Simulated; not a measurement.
## Migration: Na started in the widest void in zincblende ZnS, 65 atoms, charge +1

All numbers below come from DFT, PBEsol, PAW, plane waves.

Command:

```sh
dft run in.yaml --threads 8 --pin off --max-ram 118750MiB --runs-dir r --events-out ev --progress --plain --backend cuda --devices 0, --max-vram 170GiB
```

The input less its lattice and atoms:

```yaml
crystal:
  symmetry: { detect: false }
kpoints:
  mp_grid: { grid: [1, 1, 1], shift: [0.25, 0.25, 0.25] }
hamiltonian:
  xc: pbesol
total_charge: 1
scf:
  occupations: { method: fermi_dirac, width: 0.01 }
neb:
  images: 5
  f_tol: 0.06
  max_iterations: 90
  relax_end_points: true
```

First end, relaxed:

```xyz
65
Lattice="10.7125 0.0000 0.0000 0.0000 10.7125 0.0000 0.0000 0.0000 10.7125" Properties=species:S:1:pos:R:3 pbc="T T T"
Zn   10.7117   10.7114    0.0155
Zn   10.7110   10.7107    5.3563
Zn   10.7122    5.3547    0.0246
Zn   10.7114    5.3543    5.3489
Zn    5.3549   10.7121    0.0242
Zn    5.3542   10.7112    5.3487
Zn    5.3554    5.3555    0.1362
Zn    5.3570    5.3569    5.2405
Zn    2.6669    2.6667    0.0169
Zn    2.6129    2.6126    5.3005
Zn    2.6124    8.0979    0.0732
Zn    2.6669    8.0416    5.3545
Zn    8.0981    2.6122    0.0733
Zn    8.0416    2.6666    5.3545
Zn    8.0445    8.0441    0.0194
Zn    8.0983    8.0978    5.3002
Zn    2.6684   10.7109    2.6862
Zn    2.6609   10.7113    8.0421
Zn    2.6609    5.3539    2.6867
Zn    2.5529    5.3570    8.0452
Zn    8.0405   10.7114    2.6868
Zn    8.0493   10.7119    8.0429
Zn    8.0493    5.3548    2.6874
Zn    8.1609    5.3543    8.0443
Zn   10.7110    2.6682    2.6863
Zn   10.7114    2.6610    8.0418
Zn   10.7116    8.0404    2.6866
Zn   10.7122    8.0489    8.0424
Zn    5.3543    2.6607    2.6865
Zn    5.3565    2.5526    8.0439
Zn    5.3549    8.0493    2.6873
Zn    5.3562    8.1607    8.0423
S     1.3322    1.3320    1.3479
S     1.3235    1.3236    6.7016
S     1.3246    6.6907    1.3567
S     1.3142    6.7088    6.6834
S     6.6910    1.3243    1.3567
S     6.7091    1.3136    6.6833
S     6.7115    6.7114    1.3673
S     6.7552    6.7548    6.6379
S     3.9951    3.9949    1.3652
S     3.9492    3.9491    6.6368
S     4.0154    9.3817    1.3570
S     3.9949    9.3899    6.6829
S     9.3819    4.0152    1.3572
S     9.3900    3.9950    6.6826
S     9.3744    9.3743    1.3495
S     9.3819    9.3816    6.7033
S     4.0139    1.3234    4.0113
S     3.9957    1.3139    9.3966
S     3.9957    6.7088    4.0016
S     3.9504    6.7551    9.4429
S     9.3728    1.3320    4.0201
S     9.3816    1.3245    9.3786
S     9.3816    6.6909    4.0122
S     9.3921    6.7112    9.3991
S     1.3235    4.0138    4.0115
S     1.3139    3.9954    9.3968
S     1.3322    9.3726    4.0199
S     1.3245    9.3813    9.3785
S     6.7090    3.9955    4.0015
S     6.7550    3.9499    9.4429
S     6.6911    9.3815    4.0123
S     6.7114    9.3918    9.3992
Na    5.3545    5.3544    8.0423
```

The last end differs by the jump below and was relaxed too.

Atom 65 (Na) jumps. The converged band:

| image | path length (Å) | energy (eV) | x of the mover (Å) | y (Å) | z (Å) |
| --- | --- | --- | --- | --- | --- |
| 0 | 0.00 | 0.000 | 5.354 | 5.354 | 8.042 |
| 1 | 0.45 | 0.114 | 5.501 | 5.501 | 8.189 |
| 2 | 0.90 | 0.472 | 5.731 | 5.731 | 8.419 |
| 3 | 1.35 | 0.686 | 5.983 | 5.983 | 8.671 |
| 4 | 1.83 | 0.421 | 6.254 | 6.254 | 8.942 |
| 5 | 2.32 | -0.069 | 6.508 | 6.508 | 9.196 |
| 6 | 2.80 | -0.261 | 6.693 | 6.693 | 9.381 |

Highest image (3):

```
Zn S Na
1.0
    10.71254    0.00000    0.00000
     0.00000   10.71254    0.00000
     0.00000    0.00000   10.71254
Zn S Na
32 32 1
Direct
  0.99834 0.99832 0.00132
  0.00230 0.00229 0.50021
  0.00031 0.49887 0.00166
  0.00239 0.50097 0.49731
  0.49889 0.00030 0.00165
  0.50098 0.00238 0.49731
  0.48986 0.48988 0.02639
  0.50284 0.50283 0.49815
  0.24494 0.24492 0.99835
  0.25479 0.25477 0.50568
  0.24205 0.75877 0.00969
  0.24494 0.74744 0.49583
  0.75879 0.24202 0.00969
  0.74746 0.24492 0.49583
  0.74828 0.74827 0.99918
  0.75879 0.75877 0.49295
  0.24932 0.00228 0.25320
  0.24642 0.00237 0.75189
  0.24642 0.50096 0.25328
  0.24726 0.50282 0.75374
  0.75042 0.99832 0.24923
  0.75077 0.00030 0.74979
  0.75077 0.49887 0.25121
  0.77550 0.48981 0.74081
  0.00230 0.24930 0.25320
  0.00239 0.24639 0.75188
  0.99834 0.75040 0.24923
  0.00031 0.75075 0.74979
  0.50099 0.24640 0.25328
  0.50284 0.24723 0.75373
  0.49889 0.75075 0.25121
  0.48991 0.77547 0.74073
  0.12239 0.12237 0.12606
  0.12693 0.12690 0.62446
  0.12271 0.62437 0.12684
  0.12352 0.62448 0.62511
  0.62439 0.12268 0.12684
  0.62450 0.12350 0.62511
  0.62340 0.62338 0.12579
  0.63299 0.63297 0.61304
  0.36463 0.36461 0.13288
  0.38069 0.38068 0.63159
  0.37455 0.87769 0.12861
  0.36463 0.88198 0.61552
  0.87771 0.37453 0.12861
  0.88199 0.36461 0.61552
  0.87212 0.87210 0.12301
  0.87771 0.87769 0.62544
  0.37356 0.12691 0.37781
  0.37422 0.12350 0.87539
  0.37422 0.62448 0.37441
  0.36215 0.63297 0.88388
  0.87516 0.12237 0.37328
  0.87596 0.12269 0.87528
  0.87595 0.62437 0.37360
  0.87489 0.62338 0.87429
  0.12692 0.37354 0.37782
  0.12352 0.37420 0.87539
  0.12239 0.87514 0.37328
  0.12270 0.87593 0.87528
  0.62450 0.37420 0.37441
  0.63299 0.36213 0.88388
  0.62439 0.87593 0.37360
  0.62340 0.87487 0.87429
  0.55850 0.55848 0.80939
```

Question: What are the barriers forward and back?

Answer: 0.686 eV forward and 0.947 eV back, at the single k point (¼, ¼, ¼) without its symmetry partners and without charge corrections. The two differ because the ends are different sites or relaxed into different distortions; from the lower end the barrier is the larger one. The one k point singles out an axis, so the ends can be distorted along it and jumps that symmetry makes equal can differ. The highest image climbed; that it is a first-order saddle isn't proved.

Time: 24 s of wall time on one NVIDIA GB200 with 8 processor threads, on a host shared with other runs; peak host memory 2.7 GiB.
